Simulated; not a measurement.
Several occupations of a hcp lattice at one composition, 8 Ir, 4 Hf, 4 Pt. Sites, in fractions of the cell 2.893 -5.011 0.000; 2.893 5.011 0.000; 0.000 0.000 9.258 Å:

| cell | sites |
| --- | --- |
| all | Hf (0.83 0.67 0.62), Ir (0.17 0.33 0.38) |
| 1 | Hf (0.17 0.33 0.88), Hf (0.33 0.67 0.62), Hf (0.83 0.17 0.12), Ir (0.17 0.83 0.88), Ir (0.33 0.17 0.12), Ir (0.33 0.17 0.62), Ir (0.67 0.33 0.38), Ir (0.67 0.33 0.88), Ir (0.67 0.83 0.38), Ir (0.83 0.17 0.62), Pt (0.17 0.83 0.38), Pt (0.33 0.67 0.12), Pt (0.67 0.83 0.88), Pt (0.83 0.67 0.12) |
| 2 | Hf (0.33 0.67 0.12), Hf (0.33 0.67 0.62), Hf (0.67 0.33 0.88), Ir (0.17 0.33 0.88), Ir (0.17 0.83 0.38), Ir (0.17 0.83 0.88), Ir (0.67 0.33 0.38), Ir (0.67 0.83 0.88), Ir (0.83 0.17 0.62), Ir (0.83 0.67 0.12), Pt (0.33 0.17 0.12), Pt (0.33 0.17 0.62), Pt (0.67 0.83 0.38), Pt (0.83 0.17 0.12) |
| 3 | Hf (0.17 0.83 0.38), Hf (0.67 0.33 0.38), Hf (0.83 0.17 0.62), Ir (0.33 0.17 0.12), Ir (0.33 0.17 0.62), Ir (0.33 0.67 0.12), Ir (0.33 0.67 0.62), Ir (0.67 0.33 0.88), Ir (0.67 0.83 0.38), Ir (0.83 0.17 0.12), Pt (0.17 0.33 0.88), Pt (0.17 0.83 0.88), Pt (0.67 0.83 0.88), Pt (0.83 0.67 0.12) |

Each was relaxed without symmetry on coarser meshes and computed once more. Theory: DFT PBEsol, scalar-relativistic, plane waves, PAW.

Cutoff 420 eV; k points 7×7×4 on the computed 16-atom cell (Γ-centred); Gaussian smearing, width 0.10 eV; no spin polarisation.

Warren–Cowley parameters of the first shell of the sublattice with most elements (negative: unlike neighbours preferred):
```json
{"cell": "1", "Hf-Ir": "-0.17", "Ir-Pt": "0.00", "Hf-Pt": "0.00"}
{"cell": "2", "Hf-Ir": "-0.17", "Ir-Pt": "-0.17", "Hf-Pt": "-0.17"}
{"cell": "3", "Hf-Ir": "-0.17", "Ir-Pt": "-0.08", "Hf-Pt": "0.50"}
```

Task: Which occupation is lowest in energy, and by how much?

Result: Cell 1.
```
cell E − E(lowest) (meV/atom) V (Å³/atom)
   1                       0.0        15.46
   2                      18.0        15.50
   3                     242.4        15.65
```

The final mesh leaves forces up to 0.13 eV/Å and stresses up to 0.7 GPa: the relaxation ran on a coarser mesh, so the cell's shape, its bonds and its energy belong partly to that mesh.

Spin–orbit coupling is left out, which can shift energies with elements as heavy as these.

Cost: 6 runs of about 37 core-minutes in all (earlier runs that led there not counted), on Intel Xeon 6975P-C (Granite Rapids) (shared hosts).